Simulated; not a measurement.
# HgO (zincblende): a single-point run

Aim: a sound single-point run of HgO (zincblende). The structure is shown as the input types it.

Program: an electronic-structure code. Level of theory: DFT PBE, scalar-relativistic, plane waves, PAW. These are calculated values, not measurements.

### 1 Starting point

Symmetry: F-43m, No. 216, cubic system. Conventional cell: a = 5.293 Å, b = 5.293 Å, c = 5.293 Å, α = 90.00°, β = 90.00°, γ = 90.00°. Hg (site symmetry -43m) is surrounded by 4 O at 2.29 Å. Around O (site symmetry -43m) lie 4 Hg at 2.29 Å.

As a file:

```xyz
2
Lattice="0.0000 2.6464 2.6464 2.6464 0.0000 2.6464 2.6464 2.6464 0.0000" Properties=species:S:1:pos:R:3 pbc="T T T"
Hg    0.0000    0.0000    0.0000
O     1.3232    1.3232    1.3232
```

### 2 The run

File input.yaml:

```yaml
crystal:
  lattice:
    - [0.0, 2.6463753439, 2.6463753439]
    - [2.6463753439, 0.0, 2.6463753439]
    - [2.6463753439, 2.6463753439, 0.0]
  atoms:
    - { symbol: Hg, position: [0.0, 0.0, 0.0] }
    - { symbol: O, position: [0.25, 0.25, 0.25] }
basis:
  ecutwfc: 420
  ecutrho_ratio: 4
kpoints:
  mp_grid: { grid: [1, 1, 1] }
hamiltonian:
  xc: pbe
scf:
  occupations: { method: gaussian, width: 0.05 }
  max_iter: 75
output:
  forces: true
  stress: true
```

The run is started by

```sh
$ dft run input.yaml --threads 2 --pin off --max-ram 2662MiB --backend cpu --events-out ev --progress --plain --runs-dir out
```

Q: Will this input give a usable result? If not, why, and what should change?

The run converged and reported no error. It gives a pressure of 17 GPa, which is large; a structure far from rest gives such values too, whatever the setting.

In the input, kpoints.mp_grid.grid is [1, 1, 1]. Band dispersion is ignored when only one k-point is used.

To check: set kpoints.mp_grid.grid to [12, 12, 12].

Of two timed runs behind this (inputs of 2 atoms), the shorter needed 0.35 s of wall time and the longer 2 s, on 2 threads of Arm Neoverse V2. For example: PBE single point, 2 s. The hosts were shared, so the times are rough. The program was a development build.
